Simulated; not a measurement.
Input deck for the program, then the block of the output on the nuclei.

The cell is a refined structure from the COD, relaxed with PBE at fixed cell and then changed (z stretched by 3 %, ions relaxed).

```yaml
crystal:
  lattice:
    - [4.738, 0.0, 0.0]
    - [0.0, 4.738, 0.0]
    - [0.0, 0.0, 3.282095]
  atoms:
    - { symbol: Sn, position: [0.0, 0.0, 0.0] }
    - { symbol: Sn, position: [0.5, 0.5, 0.5] }
    - { symbol: O, position: [0.3053957314, 0.3053957314, 0.0] }
    - { symbol: O, position: [0.1946042686, 0.8053957314, 0.5] }
    - { symbol: O, position: [0.6946042686, 0.6946042686, 0.0] }
    - { symbol: O, position: [0.8053957314, 0.1946042686, 0.5] }
kpoints:
  mp_grid: { grid: [7, 7, 9] }
scf:
  occupations: { method: fermi_dirac, width: 0.02 }
hamiltonian:
  xc: pbe
  pseudopotentials: { kind: paw }
output:
  forces: true
  stress: true
  populations: true
  efg:
    quadrupole_moments_barn: { Sn: -0.132, O: -0.02558 }
    contact_densities: true
relax:
  f_tol: 0.02
  max_steps: 60
```

The quadrupole moment typed for Sn is that of the 23.9 keV Mössbauer state of ¹¹⁹Sn; the ground state has I = 1/2 and no quadrupole moment.

```sh
dft run input.yaml --threads 1 --pin off --max-ram 3072MiB --backend cpu --events-out ev --progress --plain --runs-dir out
```

The run relaxes the ions first, and the block belongs to the relaxed positions.

Of the output, the block on the nuclei alone is shown; the set-up, the SCF iterations, energies, forces and stress are cut. One atom of each set with nearly equal values is shown.

```
--- PAW observables at the nuclei: V_zz in 10²¹ V/m², potentials from the cell's mean, atoms counted from 1 ---
  atom   1  Sn V_zz =    +7.836271   η = 0.0469   by run symmetry: allowed   C_q = -25.0114 MHz
            electrostatic potential = -8173.937691 V   contact ρ = 1236238.941927 e/Å³
  atom   3  O  V_zz =   -10.919620   η = 0.1078   by run symmetry: allowed   C_q = +6.7540 MHz
            electrostatic potential = -626.741147 V   contact ρ = 2157.238276 e/Å³
```

The relaxation (3 steps) took 12 s of wall time (11 s of CPU time) and 0.47 GiB at its peak, on 1 thread of Intel Xeon 6975P-C (Granite Rapids) (x86_64; 16 cores open to the job, memory cap 3.0 GiB, no GPU), a shared host with a load of 1.9 a core.

Without spin–orbit coupling (the program notes it for Sn) the gradients can shift by some per cent, and by up to a factor of two, as the program warns.
